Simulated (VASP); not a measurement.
# InP: band structure

InP, F-43m (no. 216), 2 atoms in the cell. PBE; PAW potentials In_d, P (PBE set).

What the run is for: bands; k points a path segment: 32; Route: KPOINTS_OPT.

## Input

INCAR:
```
SYSTEM = InP
GGA      = PE             ! functional
ISMEAR   = 0              ! smearing method
SIGMA    = 0.03           ! smearing width, eV
LWAVE    = .FALSE.        ! write WAVECAR
LCHARG   = .FALSE.        ! write CHGCAR
NBANDS   = 31             ! bands
PREC     = Accurate       ! precision mode
LASPH    = .TRUE.         ! aspherical terms in the spheres
LREAL    = .FALSE.        ! projectors in reciprocal space
ALGO     = Normal         ! electronic algorithm
EDIFF    = 1E-7           ! SCF threshold, eV
NELM     = 120            ! most SCF steps
GGA_COMPAT= .FALSE.      
ENCUT    = 510            ! plane-wave cutoff, eV
EFERMI   = MIDGAP        
```

KPOINTS:
```
Automatic mesh
0
Gamma
  8 8 8
  0 0 0
```

KPOINTS_OPT:
```
path GXWKGLUWLK,UX
32
line-mode
reciprocal
 0.0000000000  0.0000000000  0.0000000000  G
 0.5000000000  0.0000000000  0.5000000000  X

 0.5000000000  0.0000000000  0.5000000000  X
 0.5000000000  0.2500000000  0.7500000000  W

 0.5000000000  0.2500000000  0.7500000000  W
 0.3750000000  0.3750000000  0.7500000000  K

 0.3750000000  0.3750000000  0.7500000000  K
 0.0000000000  0.0000000000  0.0000000000  G

 0.0000000000  0.0000000000  0.0000000000  G
 0.5000000000  0.5000000000  0.5000000000  L

 0.5000000000  0.5000000000  0.5000000000  L
 0.6250000000  0.2500000000  0.6250000000  U

 0.6250000000  0.2500000000  0.6250000000  U
 0.5000000000  0.2500000000  0.7500000000  W

 0.5000000000  0.2500000000  0.7500000000  W
 0.5000000000  0.5000000000  0.5000000000  L

 0.5000000000  0.5000000000  0.5000000000  L
 0.3750000000  0.3750000000  0.7500000000  K

 0.6250000000  0.2500000000  0.6250000000  U
 0.5000000000  0.0000000000  0.5000000000  X
```

POSCAR:
```
InP
1.0
    0.0000000000      2.9305000000      2.9305000000
    2.9305000000      0.0000000000      2.9305000000
    2.9305000000      2.9305000000      0.0000000000
In P
1 1
Direct
    0.0000000000      0.0000000000      0.0000000000
    0.7500000000      0.7500000000      0.7500000000
```

Commands:
```
cat potpaw_PBE.64/In_d/POTCAR potpaw_PBE.64/P/POTCAR > POTCAR
mpirun -np 1 vasp_std > vasp.out
```

## Result

- Smallest gap over path and mesh (eV): 0.712
- Fermi level (eV): 5.545

Limits: PBE gaps are mostly well below measured ones.

VASP 6.6.1 took 123 s on 1 core (Intel Xeon Platinum 8488C (Sapphire Rapids)), a shared host.
